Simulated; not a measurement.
# SrAl2H2: a short molecular-dynamics run

Aim: set SrAl2H2 (a distorted structure, 5 atoms, not relaxed) in motion for 60 steps of 0.25 fs under a Langevin thermostat and barostat at 1200 K and 10 GPa, and see how temperature, energy and positions respond.

Program: an electronic-structure code. Level of theory: DFT PBE, plane waves, PAW, scalar-relativistic, no spin polarisation. These are calculated values, not measurements.

### 1 The structure to begin with

The cell holds 5 atoms (Al2H2Sr): a = 4.452 Å, b = 4.546 Å, c = 4.758 Å, α = 89.47°, β = 89.82°, γ = 60.32°.

As a file:

```
H Al Sr
1.0
     2.21407    3.86273    0.00716
    -2.30724    3.91653    0.02104
    -0.01448    0.01699    4.75768
H Al Sr
2 2 1
Direct
  0.34640 0.33876 0.11849
  0.63782 0.72898 0.88607
  0.31526 0.33192 0.46179
  0.72113 0.69335 0.57323
  0.02656 0.01401 0.00928
```

### 2 Molecular dynamics

input.yaml

```yaml
crystal:
  lattice:
    - [2.214074, 3.862735, 0.007161]
    - [-2.307244, 3.916527, 0.021039]
    - [-0.01448, 0.016987, 4.75768]
  atoms:
    - { symbol: H, position: [0.346395, 0.338761, 0.118493] }
    - { symbol: H, position: [0.637818, 0.728982, 0.886067] }
    - { symbol: Al, position: [0.315259, 0.331919, 0.461789] }
    - { symbol: Al, position: [0.721131, 0.693347, 0.573233] }
    - { symbol: Sr, position: [0.026558, 0.014013, 0.009276] }
kpoints:
  mp_grid: { grid: [4, 4, 3] }
magnetization:
  spin_polarized: false
scf:
  occupations: { method: cold, width: 0.15 }
hamiltonian:
  pseudopotentials: { kind: paw }
  xc: pbe
basis:
  ecutwfc: 420
md:
  timestep: 0.25
  n_steps: 60
  ensemble: npt_langevin
  temperature: 1200.0
  initial_velocities: maxwell_boltzmann
  seed: 165129
  pressure: 10.0
```

Launch:

```
$ dft run input.yaml --threads 2 --pin off --max-ram 2560MiB --backend cpu --events-out ev --progress --plain --runs-dir out
```

What it wrote (excerpt; [...] marks lines left out):

```text
Warning: md: disabling space-group detection — thermal motion breaks the input geometry's symmetry, so no spatial operation reduces the k-mesh or symmetrises the density; time reversal is kept, so that k and −k are solved as one point where they differ and the mesh holds both, and exact [...]
Warning: RAYON_NUM_THREADS=2 ignored (pool sized by the plan → 2); use --threads N
[...]
Pseudopotentials: kind: paw
Pseudopotential: H, paw, valence charge 1, recommended cutoff 420 eV (normal), H.paw
Pseudopotential: Al, paw, valence charge 3, recommended cutoff 420 eV (normal), Al.paw
Pseudopotential: Sr, paw, valence charge 10, recommended cutoff 420 eV (normal), Sr.paw
Functional definition: PBE
[...]
Crystal: 5 atoms, lattice volume = 83.656 Å³
Basis set: ecut = 420 eV (smoothed over ±3.0 %; plane waves to 437.0 eV, density to 1747.9 eV), 1739 PW (Γ), exchange–correlation on 64×64×72 points (8 copies of the dense FFT grid, shifted against one another)
Bands: 14, of which v1, the nominal top of the filled ones, is band 9 counted from 1 (8 counted from 0)
Symmetry: 1 space group operations
k-points: 26 of 48 (time reversal used)
[...]
SCF iter   1: F=—  HF=-4651.727022 eV  |F-HF|=—  |Δ(HF+E_count)|=         —  Δρ=1.83e-3  dr2=5.21e-3  ethr=1.77e-3  ⟨swp⟩=7.2  Hψ=2778  notcnv=0
[...]
md step     0: t =     0.00 fs  T =   960.0 K  F+E_penalty+E_count = -4651.72659733 eV  E_kin = 0.620448 eV  conserved = -4646.34250845 eV  P_inst = 5.0220 GPa  V = 83.6560 Å³  selection 1  (7 SCF iters)
[...]
md step     4: t =     1.00 fs  T =  1049.5 K  F+E_penalty+E_count = -4651.80158481 eV  E_kin = 0.678303 eV  conserved = -4646.34257314 eV  P_inst = 4.7013 GPa  V = 83.6685 Å³  selection 1  (6 SCF iters)
[...]
md step     8: t =     2.00 fs  T =  1176.4 K  F+E_penalty+E_count = -4651.89915948 eV  E_kin = 0.760334 eV  conserved = -4646.34266923 eV  P_inst = 4.1856 GPa  V = 83.6314 Å³  selection 1  (3 SCF iters)
[...]
md step    12: t =     3.00 fs  T =  1189.2 K  F+E_penalty+E_count = -4651.99036062 eV  E_kin = 0.768607 eV  conserved = -4646.34271756 eV  P_inst = 3.4842 GPa  V = 83.5550 Å³  selection 1  (3 SCF iters)
[...]
md step    16: t =     4.00 fs  T =  1448.2 K  F+E_penalty+E_count = -4652.05786255 eV  E_kin = 0.935996 eV  conserved = -4646.34278137 eV  P_inst = 3.0045 GPa  V = 83.4613 Å³  selection 1  (3 SCF iters)
md step    17: t =     4.25 fs  T =  1446.4 K  F+E_penalty+E_count = -4652.07010331 eV  E_kin = 0.934831 eV  conserved = -4646.34279706 eV  P_inst = 2.8469 GPa  V = 83.4260 Å³  selection 1  (4 SCF iters)
```

### 3 The log goes on

Output, continued (excerpt; [...] marks lines left out):

```text
md step    18: t =     4.50 fs  T =  1441.7 K  F+E_penalty+E_count = -4652.08017652 eV  E_kin = 0.931751 eV  conserved = -4646.34276327 eV  P_inst = 2.6989 GPa  V = 83.3868 Å³  selection 1  (3 SCF iters)
[...]
md step    28: t =     7.00 fs  T =  1422.5 K  F+E_penalty+E_count = -4652.10166845 eV  E_kin = 0.919333 eV  conserved = -4646.34261255 eV  P_inst = 1.8700 GPa  V = 82.9143 Å³  selection 1  (3 SCF iters)
[...]
md step    38: t =     9.50 fs  T =  1664.3 K  F+E_penalty+E_count = -4652.06914015 eV  E_kin = 1.075668 eV  conserved = -4646.34259780 eV  P_inst = 1.9853 GPa  V = 82.3455 Å³  selection 1  (3 SCF iters)
[...]
md step    48: t =    12.00 fs  T =  1616.2 K  F+E_penalty+E_count = -4652.04995420 eV  E_kin = 1.044575 eV  conserved = -4646.34258825 eV  P_inst = 2.4587 GPa  V = 81.4903 Å³  selection 1  (3 SCF iters)
[...]
  atom   1  H      0.19852511    -0.25658930    -0.29975877
  atom   2  H     -0.00348607    -0.70301219    -0.85403914
  atom   3  Al    -0.76539257     0.27541941     0.54239984
  atom   4  Al     0.84912153     0.53954181     0.53457991
  atom   5  Sr    -0.27876961     0.14463791     0.07682363
[...]
--- Stress (GPa, compression-positive) ---
        3.333952      -0.304572       0.041614
       -0.304571       4.042310      -0.766735
        0.041613      -0.766735       0.316938
  P = ⅓ Tr σ = 2.5644 GPa (25.644 kbar)
--- MD trajectory: 60 steps, t = 0.0 → 15.0 fs ---
  final state: T = 1968.1 K   F+E_penalty+E_count = -4652.01694493 eV   E_kin = 1.271965 eV
  conserved energy: peak-to-peak 2.886e-4 eV (5.772e-5 eV/atom) over 15.0 fs
  cell: V = 80.1345 Å³ at the end; means of 61 rows, the approach among them: V = 82.5268 Å³, P_inst = 2.9392 GPa
  mean static stress (GPa): xx 3.4759  yy 1.1142  zz 0.4059  yz -0.0938  xz -0.1747  xy 0.8650
  the result is of one more SCF, on plane waves selected at the last cell: its energy does not rank with the rows'
```

It took 1.8 min on 2 threads of an Arm CPU, shared host; peak memory 0.39 GiB.

### 4 What the atoms did

The trajectory, every 4 steps (energies from step 0); msd is the mean square displacement from the start, the centre of mass held:

```
time (fs)  T (K)  potential energy change (meV/atom)  conserved energy change (meV/atom)  volume (Å³/atom)  pressure (GPa)  msd H (Å²)  msd Al (Å²)  msd Sr (Å²)
      0.0    960                                 0.0                                0.00             16.73             5.0       0.000        0.000        0.000
      1.0   1050                               -15.0                               -0.01             16.73             4.7       0.002        0.000        0.000
      2.0   1176                               -34.5                               -0.03             16.73             4.2       0.008        0.001        0.000
      3.0   1189                               -52.8                               -0.04             16.71             3.5       0.019        0.001        0.000
      4.0   1448                               -66.3                               -0.05             16.69             3.0       0.035        0.003        0.000
      5.0   1459                               -73.7                               -0.04             16.66             2.5       0.057        0.004        0.000
      6.0   1458                               -75.6                               -0.03             16.63             2.1       0.082        0.007        0.000
      7.0   1422                               -75.0                               -0.02             16.58             1.9       0.109        0.009        0.000
      8.0   1532                               -73.1                               -0.02             16.54             1.9       0.136        0.013        0.000
      9.0   1712                               -70.0                               -0.02             16.49             2.0       0.165        0.017        0.000
     10.0   1727                               -67.2                               -0.02             16.44             2.1       0.191        0.022        0.000
     11.0   1602                               -65.4                               -0.01             16.37             2.2       0.208        0.028        0.000
     12.0   1616                               -64.7                               -0.02             16.30             2.5       0.217        0.034        0.000
     13.0   1931                               -63.7                               -0.02             16.22             3.1       0.222        0.042        0.000
     14.0   1920                               -61.8                               -0.03             16.13             3.6       0.222        0.050        0.001
     15.0   1968                               -58.1                               -0.03             16.03             4.3       0.216        0.059        0.001
```

time (fs), T (K) and a bar:
```
      0.0        960 
      0.8       1002 #
      1.2       1164 ######
      2.0       1176 ######
      2.5       1224 ########
      3.2       1191 #######
      4.0       1448 ###############
      4.5       1442 ##############
      5.2       1451 ###############
      5.8       1471 ###############
      6.5       1426 ##############
      7.2       1451 ###############
      7.8       1502 ################
      8.5       1631 ####################
      9.2       1692 ######################
      9.8       1690 ######################
     10.5       1801 #########################
     11.0       1602 ###################
     11.8       1606 ###################
     12.5       1813 #########################
     13.0       1931 #############################
     13.8       1920 #############################
     14.2       1937 #############################
     15.0       1968 ##############################
```

### 5 Positions and forces

Positions (Å) and forces (eV/Å):

```xyz
5
Lattice="2.214 3.862 0.007 -2.307 3.916 0.021 -0.014 0.017 4.757" Properties=species:S:1:pos:R:3:forces:R:3 pbc="T T T" time_fs=2.0 T=1176 dE=-0.1726
H    -0.051    2.778    0.566   -0.071   -0.109   -0.322
H    -0.254    5.331    4.277    0.165    0.016    1.379
Al   -0.064    2.536    2.216    0.931    1.573    0.405
Al   -0.028    5.485    2.740   -0.875   -1.313   -1.554
Sr    0.029    0.159    0.044   -0.151   -0.166    0.092
5
Lattice="2.213 3.860 0.007 -2.306 3.914 0.021 -0.014 0.017 4.755" Properties=species:S:1:pos:R:3:forces:R:3 pbc="T T T" time_fs=3.8 T=1403 dE=-0.3167
H    -0.078    2.857    0.542    0.005   -0.253    0.012
H    -0.235    5.345    4.359    0.246    0.116    0.480
Al   -0.054    2.544    2.221    0.633    1.556    0.173
Al   -0.042    5.456    2.732   -0.694   -1.257   -0.758
Sr    0.031    0.160    0.044   -0.190   -0.163    0.092
5
Lattice="2.210 3.856 0.007 -2.303 3.910 0.021 -0.014 0.017 4.749" Properties=species:S:1:pos:R:3:forces:R:3 pbc="T T T" time_fs=5.5 T=1450 dE=-0.3763
H    -0.100    2.921    0.532    0.095   -0.351    0.202
H    -0.211    5.374    4.461    0.257    0.122   -0.298
Al   -0.042    2.552    2.226    0.336    1.506    0.080
Al   -0.055    5.423    2.720   -0.464   -1.127   -0.072
Sr    0.033    0.161    0.046   -0.225   -0.150    0.088
5
Lattice="2.207 3.850 0.007 -2.299 3.903 0.021 -0.014 0.017 4.742" Properties=species:S:1:pos:R:3:forces:R:3 pbc="T T T" time_fs=7.5 T=1492 dE=-0.3711
H    -0.124    2.983    0.538    0.202   -0.414    0.294
H    -0.188    5.419    4.546    0.196    0.021   -0.702
Al   -0.027    2.564    2.231    0.006    1.386    0.053
Al   -0.071    5.381    2.706   -0.142   -0.882    0.278
Sr    0.036    0.163    0.049   -0.262   -0.111    0.077
5
Lattice="2.202 3.842 0.007 -2.295 3.896 0.021 -0.014 0.017 4.733" Properties=species:S:1:pos:R:3:forces:R:3 pbc="T T T" time_fs=9.5 T=1664 dE=-0.3425
H    -0.140    3.038    0.554    0.300   -0.449    0.300
H    -0.155    5.469    4.598    0.092   -0.150   -0.862
Al   -0.013    2.579    2.234   -0.315    1.224    0.078
Al   -0.092    5.335    2.692    0.222   -0.580    0.416
Sr    0.037    0.164    0.053   -0.299   -0.044    0.068
5
Lattice="2.197 3.834 0.007 -2.290 3.887 0.021 -0.014 0.017 4.722" Properties=species:S:1:pos:R:3:forces:R:3 pbc="T T T" time_fs=11.2 T=1621 dE=-0.3263
H    -0.136    3.060    0.569    0.318   -0.435    0.226
H    -0.132    5.504    4.609    0.025   -0.327   -0.906
Al    0.001    2.592    2.234   -0.532    1.017    0.144
Al   -0.108    5.288    2.678    0.492   -0.278    0.469
Sr    0.037    0.164    0.057   -0.304    0.023    0.067
5
Lattice="2.191 3.823 0.007 -2.283 3.876 0.021 -0.014 0.017 4.708" Properties=species:S:1:pos:R:3:forces:R:3 pbc="T T T" time_fs=13.0 T=1931 dE=-0.3185
H    -0.126    3.058    0.589    0.294   -0.376    0.052
H    -0.122    5.528    4.587   -0.008   -0.502   -0.901
Al    0.013    2.605    2.231   -0.675    0.731    0.274
Al   -0.123    5.235    2.662    0.688    0.063    0.503
Sr    0.035    0.164    0.060   -0.299    0.083    0.071
5
Lattice="2.183 3.808 0.007 -2.274 3.861 0.021 -0.014 0.017 4.690" Properties=species:S:1:pos:R:3:forces:R:3 pbc="T T T" time_fs=15.0 T=1968 dE=-0.2903
H    -0.101    3.038    0.617    0.199   -0.257   -0.300
H    -0.132    5.549    4.531   -0.003   -0.703   -0.854
Al    0.026    2.619    2.221   -0.765    0.275    0.542
Al   -0.141    5.168    2.641    0.849    0.540    0.535
Sr    0.035    0.164    0.062   -0.279    0.145    0.077
```

### 6 What came out

| quantity | value |
| --- | --- |
| length | 60 steps of 0.25 fs |
| temperature, first and last step | 960 and 1968 K |
| temperature, second half | mean 1745 K, from 1492 to 1976 K |
| potential energy, second half | -66 meV/atom from the start |
| largest change of the conserved energy | 0.06 meV/atom |
| volume, first and last step | 16.73 and 16.03 Å³/atom |
| mean square displacement, second half | H 0.195, Al 0.031, Sr 0.000 Å² |

What this shows: Against a set 1200 K the second half averages 1745 K, going from 1492 to 1968 K over that half. The conserved energy strays from its start by at most 0.06 meV/atom, under 0.1 % of the mean kinetic energy, which is good for a step of 0.25 fs. The farthest move is 0.49 Å against a mean nearest distance of 1.6 Å: a large displacement, and the run is too short to tell whether atoms leave their places. The volume changes by -4.2 % from first to last step, and is still moving at the end, so it is no equilibrium value. 15 fs on 5 atoms is far too short and small for converged averages. The nuclei move classically, without zero-point motion, which matters most for hydrogen.
